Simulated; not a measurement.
## Energy, volume and coordination in Si3As2

Computed with an electronic-structure code, DFT PBE, scalar-relativistic, plane waves, PAW. All cells share a 420 eV cutoff and Γ-centred k meshes spaced at most about 0.3 Å⁻¹ (about 0.25 or finer for metals, 2π included). No spin polarisation.

Temperature and zero-point effects are left out. Rows are sorted by volume; energies count from the lowest form computed. Coordination counts As atoms around Si (those within 1.25 times the shortest such distance or 1.15 times the sum of covalent radii; a plus sign parts nearer from farther groups; the shortest distance is added where it is long for a bond; a slash parts the counts of unlike sites). The table shows 5 of 7 forms computed.

| row | form | source | atoms | coordination | V (Å³/atom) | gap on mesh (eV) | ΔE (meV/atom) |
| --- | --- | --- | --- | --- | --- | --- | --- |
| 1 | anti-tetradymite type, R-3m | invented | 5 | Si 3/6 | 17.7 | 0 | 128 |
| 2 | P-3m1 | invented | 5 | Si 3+1 from 2.7 Å/6 | 17.8 | 0 | ? |
| 3 | R-3m | invented | 5 | Si 1/6 | 20.7 | 0 | 0 |
| 4 | Cmmm | invented | 5 | Si 2 | 22.8 | 0 | 782 |
| 5 | Pmmm | invented | 5 | Si 2/8 from 4.1 Å | 32.5 | 0 | 355 |

The cell of row 2:

```
Si As
1.0
     3.60364    0.00000    0.00000
    -1.80182    3.12084    0.00000
     0.00000    0.00000    7.92246
Si As
3 2
Cartesian
  0.0000 2.0806 4.6576
  1.8018 1.0403 3.2648
  0.0000 0.0000 0.0000
  0.0000 2.0806 1.5111
  1.8018 1.0403 6.4114
```

Problem. How far above the lowest form does the open row lie?

Solution. 185 meV/atom, which puts it above row 1 and below row 5. Counting As atoms around Si, row 2 has Si 3+1 from 2.7 Å/6 and the lowest form (row 3) has Si 1/6. Row 2 and the lowest form (row 3) both hold Si–Si nets. Shaken at random and relaxed again, this cell falls into a cell with space group R-3m (No. 166), 185 meV/atom lower and the lowest form computed, so it is a saddle point or a shallow minimum.

An observed structure of this formula, if there is one, may be missing.

Weakly bound directions are ill-defined at this level, which has no dispersion term (Pmmm), and this can change margins and order among such cells. Cells without such a test can be saddle points. Some structure types and database cells were kept out of the candidates from the start, so a known form may be missing.
